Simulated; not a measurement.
**What DFT gives for RbAg₂**

```yaml
crystal:
  lattice:
    - [4.62403, 0.00000, 0.00000]
    - [0.00000, 7.55258, 0.00000]
    - [-1.54100, 0.00000, 8.72009]
  atoms:
    - { symbol: Ag, position: [0.50000, 0.00000, 0.50000] }
    - { symbol: Ag, position: [0.50000, 0.50000, 0.50000] }
    - { symbol: Rb, position: [0.25000, 0.25000, 0.25000] }
    - { symbol: Rb, position: [0.75000, 0.75000, 0.75000] }
    - { symbol: Ag, position: [0.87500, 0.37500, 0.87500] }
    - { symbol: Ag, position: [0.12500, 0.87500, 0.12500] }
```

Level: r2SCAN, no spin polarisation; 500 eV; 6×4×3 Γ-centred mesh; gaussian occupations (width 0.0211 eV); the program, fixed geometry.

Where is the largest force?

The largest is on Rb3 (and as large on other atoms): 1.14 eV/Å, components (-0.33, 0.63, -0.89). It makes 174° with the line to a nearest neighbour, Ag1 at 2.99 Å, pointing away from it.

What happens at the Fermi level?

It is a metal, with about 4.1 states/eV a cell as the mean within 0.25 eV of the Fermi level, mostly Ag s (86 %).

Describe some of the short contacts.

Ag–Rb at 2.99 Å: least valence density 0.15 e/Å³ and ELF 0.07 there. Ag–Ag at 3.59 Å: least valence density 0.08 e/Å³ and ELF 0.15 there. Both are smooth PAW fields, read partly inside the augmentation spheres.

What does the stress say?

The pressure is -0.1 GPa (compression positive), so with the atoms held at these fractions the cell is close to zero pressure; the forces are large, so a full relaxation may end otherwise. The principal stresses -1.5, 0.4, 1.0 GPa differ, so its shape would change too.

Origin: a known structure type with other elements, at an estimated volume, so it need not be a known compound.

The run behind this (6 atoms in its input) took 4.7 min of wall time on one thread (processor not recorded). The program was a development build.
